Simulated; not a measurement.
Theory: DFT PBE, scalar-relativistic, plane waves, PAW, and for the lanthanide a 4f-in-core norm-conserving potential. Settings: cutoff 690 eV, Γ-centred meshes spaced at most about 0.3 Å⁻¹ (2π included), Gaussian smearing. No spin polarisation.

All energies are static (0 K, no zero-point motion).

**Question.** Which of these relaxed structures of NaTbBr4 is the lowest in energy?
A.

Space group P4/mmm (No. 123). a = 7.438 Å, b = 7.438 Å, c = 3.754 Å, α = 90.00°, β = 90.00°, γ = 90.00°
| atom | site | symmetry | x | y | z |
| --- | --- | --- | --- | --- | --- |
| Na | 1d | 4/mmm | 0.5000 | 0.5000 | 0.5000 |
| Tb | 1a | 4/mmm | 0.0000 | 0.0000 | 0.0000 |
| Br | 4k | m.2m | 0.2241 | 0.7759 | 0.5000 |

B.

Space group P4/mmm (No. 123). a = 4.981 Å, b = 4.981 Å, c = 7.301 Å, α = 90.00°, β = 90.00°, γ = 90.00°
```tsv
atom	site	symmetry	x	y	z
Na	1a	4/mmm	0.0000	0.0000	0.0000
Tb	1d	4/mmm	0.5000	0.5000	0.5000
Br	4i	2mm.	0.5000	0.0000	0.7339
```

C.

Space group C2 (No. 5). a = 8.280 Å, b = 6.889 Å, c = 8.223 Å, α = 90.00°, β = 115.55°, γ = 90.00°
```tsv
atom	site	symmetry	x	y	z
Na	2b	2	0.5000	0.5842	0.5000
Tb	2a	2	0.0000	0.4014	0.0000
Br	4c	1	0.7600	0.7304	0.8971
Br	4c	1	0.7224	0.7732	0.3446
```

**Answer.** C. The next of these, B, lies 59 meV/atom higher. Counting Br atoms around Na and Tb (those within 1.25 times the shortest such distance or 1.15 times the sum of covalent radii, 1.27 where that leaves under three): C has Na 6, Tb 6; B has Na 8, Tb 8; A has Na 4, Tb 8. Origin: A and B, invented; C, invented, then shaken at random and relaxed again. Shaken at random and relaxed again, B falls into C, 59 meV/atom lower, so it is a saddle point or a shallow minimum.

Cells without such a test can be saddle points. Some types were kept out of the candidates beforehand, so the set may lack a known form.

The lanthanide is trivalent by construction, without f bands, f moments or other valences.
